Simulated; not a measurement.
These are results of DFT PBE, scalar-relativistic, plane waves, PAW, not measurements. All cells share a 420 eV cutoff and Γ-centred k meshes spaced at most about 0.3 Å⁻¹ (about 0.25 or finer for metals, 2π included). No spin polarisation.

These are static total energies at zero pressure.

Problem. Order these relaxed structures of GaC by energy, lowest first, with the energy over the lowest of them.
1.

```cif
data_structure
_symmetry_space_group_name_H-M 'P-6m2'
_symmetry_Int_Tables_number 187
_cell_length_a 3.1626
_cell_length_b 3.1626
_cell_length_c 9.7664
_cell_angle_alpha 90.000
_cell_angle_beta 90.000
_cell_angle_gamma 120.000
_cell_volume 84.60
loop_
_atom_site_label
_atom_site_type_symbol
_atom_site_symmetry_multiplicity
_atom_site_Wyckoff_symbol
_atom_site_fract_x
_atom_site_fract_y
_atom_site_fract_z
_atom_site_occupancy
Ga1 Ga 1 a 0.00000 0.00000 0.00000 1
Ga2 Ga 2 g 0.00000 0.00000 0.37928 1
C1 C 2 g 0.00000 0.00000 0.18544 1
C2 C 1 f 0.66667 0.33333 0.50000 1
```

2.

```cif
data_structure
_symmetry_space_group_name_H-M 'Pm-3m'
_symmetry_Int_Tables_number 221
_cell_length_a 2.8110
_cell_length_b 2.8110
_cell_length_c 2.8110
_cell_angle_alpha 90.000
_cell_angle_beta 90.000
_cell_angle_gamma 90.000
_cell_volume 22.21
loop_
_atom_site_label
_atom_site_type_symbol
_atom_site_symmetry_multiplicity
_atom_site_Wyckoff_symbol
_atom_site_fract_x
_atom_site_fract_y
_atom_site_fract_z
_atom_site_occupancy
Ga1 Ga 1 a 0.00000 0.00000 0.00000 1
C1 C 1 b 0.50000 0.50000 0.50000 1
```

3.

```cif
data_structure
_symmetry_space_group_name_H-M 'P6_3mc'
_symmetry_Int_Tables_number 186
_cell_length_a 3.2585
_cell_length_b 3.2585
_cell_length_c 5.6152
_cell_angle_alpha 90.000
_cell_angle_beta 90.000
_cell_angle_gamma 120.000
_cell_volume 51.63
loop_
_atom_site_label
_atom_site_type_symbol
_atom_site_symmetry_multiplicity
_atom_site_Wyckoff_symbol
_atom_site_fract_x
_atom_site_fract_y
_atom_site_fract_z
_atom_site_occupancy
Ga1 Ga 2 b 0.33333 0.66667 0.01294 1
C1 C 2 b 0.33333 0.66667 0.36916 1
```

4.

```cif
data_structure
_symmetry_space_group_name_H-M 'Fm-3m'
_symmetry_Int_Tables_number 225
_cell_length_a 4.3961
_cell_length_b 4.3961
_cell_length_c 4.3961
_cell_angle_alpha 90.000
_cell_angle_beta 90.000
_cell_angle_gamma 90.000
_cell_volume 84.96
loop_
_atom_site_label
_atom_site_type_symbol
_atom_site_symmetry_multiplicity
_atom_site_Wyckoff_symbol
_atom_site_fract_x
_atom_site_fract_y
_atom_site_fract_z
_atom_site_occupancy
Ga1 Ga 4 b 0.50000 0.00000 0.00000 1
C1 C 4 a 0.00000 0.00000 0.00000 1
```

Solution. 3 (0 meV/atom), 4 (224 meV/atom), 1 (678 meV/atom), 2 (940 meV/atom). Forms: cell 3 wurtzite type, P6_3mc; cell 4 rock salt type, Fm-3m; cell 1 P-6m2; cell 2 caesium chloride type, Pm-3m. Counting C atoms around Ga (those within 1.25 times the shortest such distance or 1.15 times the sum of covalent radii, 1.27 where that leaves under three; a plus sign parts nearer from farther groups; the shortest distance is added where it exceeds 1.18 times the sum of covalent radii; a slash parts the counts of unlike sites): cell 3 has Ga 4; cell 4 has Ga 6; cell 1 has Ga 2/1+3; cell 2 has Ga 8 from 2.4 Å. All come from invented guesses. Even the lowest of the cells shown lies +1.00 eV/atom against the elements.

In Fm-3m, P-6m2, Pm-3m an odd number of electrons in the primitive cell allows no gap without spin; a larger cell or a magnetic state could open one. Cells relaxed within their symmetry can be saddle points. Some types were kept out of the candidates beforehand, so the set may lack a known form.
